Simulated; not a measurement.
All numbers below come from DFT PBE, scalar-relativistic, plane waves, PAW. All cells share a 420 eV cutoff and Γ-centred k meshes spaced at most about 0.3 Å⁻¹ (about 0.25 or finer for metals, 2π included). Collinear spin in cells that started with moments and kept them past the coarse steps, no spin elsewhere.

Each of these unrelaxed guesses is relaxed in cell and atoms within its symmetry. A guess keeps its type if space group and coordination stay and the shape of the cell changes little (axis ratios within about 15 %, angles within 6°); the volume may change.

1. Ga2P3

```cif
data_structure
_symmetry_space_group_name_H-M 'R-3c:H'
_symmetry_Int_Tables_number 167
_cell_length_a 6.0910
_cell_length_b 6.0910
_cell_length_c 16.6788
_cell_angle_alpha 90.000
_cell_angle_beta 90.000
_cell_angle_gamma 120.000
_cell_volume 535.90
loop_
_atom_site_label
_atom_site_type_symbol
_atom_site_symmetry_multiplicity
_atom_site_Wyckoff_symbol
_atom_site_fract_x
_atom_site_fract_y
_atom_site_fract_z
_atom_site_occupancy
Ga1 Ga 12 c 0.00000 0.00000 0.33981 1
P1 P 18 e 0.33333 0.34443 0.41667 1
```

2. Ge5Mo (collinear spin from parallel moments)

```cif
data_structure
_symmetry_space_group_name_H-M 'F-43m'
_symmetry_Int_Tables_number 216
_cell_length_a 7.6403
_cell_length_b 7.6403
_cell_length_c 7.6403
_cell_angle_alpha 90.000
_cell_angle_beta 90.000
_cell_angle_gamma 90.000
_cell_volume 445.99
loop_
_atom_site_label
_atom_site_type_symbol
_atom_site_symmetry_multiplicity
_atom_site_Wyckoff_symbol
_atom_site_fract_x
_atom_site_fract_y
_atom_site_fract_z
_atom_site_occupancy
Ge1 Ge 4 c 0.25000 0.25000 0.25000 1
Ge2 Ge 16 e 0.62500 0.12500 0.12500 1
Mo1 Mo 4 a 0.00000 0.00000 0.00000 1
```

3. ZrGe4Mo

```cif
data_structure
_symmetry_space_group_name_H-M 'F-43m'
_symmetry_Int_Tables_number 216
_cell_length_a 7.7834
_cell_length_b 7.7834
_cell_length_c 7.7834
_cell_angle_alpha 90.000
_cell_angle_beta 90.000
_cell_angle_gamma 90.000
_cell_volume 471.53
loop_
_atom_site_label
_atom_site_type_symbol
_atom_site_symmetry_multiplicity
_atom_site_Wyckoff_symbol
_atom_site_fract_x
_atom_site_fract_y
_atom_site_fract_z
_atom_site_occupancy
Zr1 Zr 4 a 0.00000 0.00000 0.00000 1
Ge1 Ge 16 e 0.62408 0.12408 0.12408 1
Mo1 Mo 4 c 0.25000 0.25000 0.25000 1
```

Q: Which guesses survive the relaxation?

A: Guesses 2 and 3 keep their type.

```
guess  kept  start group  end group  V start (Å³/atom)  V end  b/a and c/a, end over start  nearest neighbours start  nearest neighbours end
    1    no         R-3c       R-3c               17.9   21.0                   1.00, 1.80                 Ga 6, P 4               Ga 9, P 2
    2   yes        F-43m      F-43m               18.6   18.2                   1.00, 1.00            Ge 6/16, Mo 16          Ge 6/16, Mo 16
    3   yes        F-43m      F-43m               19.6   18.0                   1.00, 1.00        Ge 6, Mo 16, Zr 16      Ge 6, Mo 16, Zr 16
```

Neighbours count within 15 % of an atom's shortest distance; end groups are read at 0.02 Å (0.05 Å in metals).

The magnetic state reached may not be the lowest. Cells relaxed within their symmetry can be saddle points.

In counts of neighbours, a slash parts the counts of unlike sites.

Run times: 3 of the runs behind this (PBE cell relaxation; inputs of 6 to 10 atoms) took 3.5 to 27 min of wall time each, on one thread of AMD EPYC (Zen 3) or Intel Xeon at 2.5 GHz (Skylake/Cascade Lake). Launch command: `dft run input.yaml --threads 1 --pin off --max-ram 2560MiB --backend cpu --events-out ev --progress --plain --runs-dir out`. The hosts were shared, and the program was a development build.
